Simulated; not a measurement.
**LiAlH₄ and its competing phases**

The calculation used DFT PBE, scalar-relativistic, plane waves, PAW. All cells share a 420 eV cutoff and Γ-centred k meshes spaced at most about 0.3 Å⁻¹ (2π included). No spin polarisation.

The zero of energy is the elements' standard structures at the same level (H₂ as a molecule); no fitted shifts are applied.

Temperature and zero-point effects are left out. With hydrogen, zero-point motion can shift formation energies by some tens of meV/atom.

The competitors are the elements and 9 reference phases of this chemical system (from databases or known types, among them AlH3, Li2Al, Li3Al2, Li3AlH6, Li9Al4, LiAl, LiAl3, LiAlH4), relaxed at the same level; other known phases may be missing.

The candidate was reached from: 4-connected net, bridging atoms on its edges, bridges bent, changed on relaxing.

```
Li Al H
1.0
     2.67427   -3.92791    0.00000
     2.67427    3.92791    0.00000
     0.00000    0.00000    6.23776
Li Al H
2 2 8
Direct
  0.50000 0.50000 0.50000
  0.50000 0.50000 0.00000
  0.85129 0.14871 0.25000
  0.14871 0.85129 0.75000
  0.73906 0.26094 0.46691
  0.26094 0.73906 0.53309
  0.77480 0.72508 0.75000
  0.27492 0.22520 0.75000
  0.73906 0.26094 0.03309
  0.26094 0.73906 0.96691
  0.72508 0.77480 0.25000
  0.22520 0.27492 0.25000
```

The lowest competing mixture at this composition:

```
  phase     space group             source  share of atoms  ΔE_f (eV/atom)
   AlH3  R-3c (No. 167)  Materials Project          0.4444          -0.003
Li3AlH6   R-3 (No. 148)  Materials Project          0.5556          -0.277
```

Problem. What are the hull's energy here, the candidate's formation energy and its margin?

Solution. The hull lies at -0.155 eV/atom, the weighted sum of the last column. The candidate has -0.140 eV/atom, which is 15 meV/atom above it. The candidate matches no cell in the subsets of the Crystallography Open Database and the Materials Project at hand. Such a margin is small enough for a metastable phase. Checks: no imaginary mode on a 2×2×1 q mesh. The Crystallography Open Database lists this formula in another space group (No. 14).
